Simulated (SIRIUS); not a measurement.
# ReS2 under changes of volume

One of the cells (17.850 Å³/atom); the others are scaled copies at fixed shape and fractional positions:

```
Re S
1.0
     0.00000    2.99167    2.99167
     2.99167    0.00000    2.99167
     2.99167    2.99167    0.00000
Re S
1 2
Cartesian
  0.0000 0.0000 0.0000
  1.4958 1.4958 1.4958
  4.4875 4.4875 4.4875
```

Measurements of this composition are mostly on another form, of space group No. 2.

- Program: SIRIUS 7.10.0
- Functional: PBE
- Potentials or basis: PseudoDojo 0.4.1 PBE standard (scalar relativistic)
- Cutoff: 983 eV
- Density cutoff: 3932 eV
- k mesh: 8 × 8 × 8
- Occupations: fermi-dirac, width 0.05 eV
- Spin: no spin polarisation

```csv
volume (Å³/atom),energy over the lowest point (meV/atom),pressure (GPa)
16.450,0.00,-4.9
16.800,13.97,-7.8
17.150,?,?
17.850,88.75,-14.6
18.200,122.66,-16.4
18.550,160.23,-18.0
```

Question: What does the run at 17.150 Å³/atom give?

Answer: Energy over the lowest point 33.86 meV/atom; pressure -10.3 GPa.

Worked out: A Birch-Murnaghan fit of order 3 (a polynomial in V^(-2/3)) to the other rows has no minimum within the range. It gives 33.85 meV/atom at 17.150 Å³/atom, against the run's 33.86, and -dE/dV = -10.3 GPa, against -10.3.

Energies are extrapolated to zero smearing.

Run times: 6 timed runs behind this (PBE single point; inputs of 3 atoms) took 56 to 62 s of wall time each (median 60 s), on one thread of Arm Neoverse V2. The hosts were shared with other jobs.
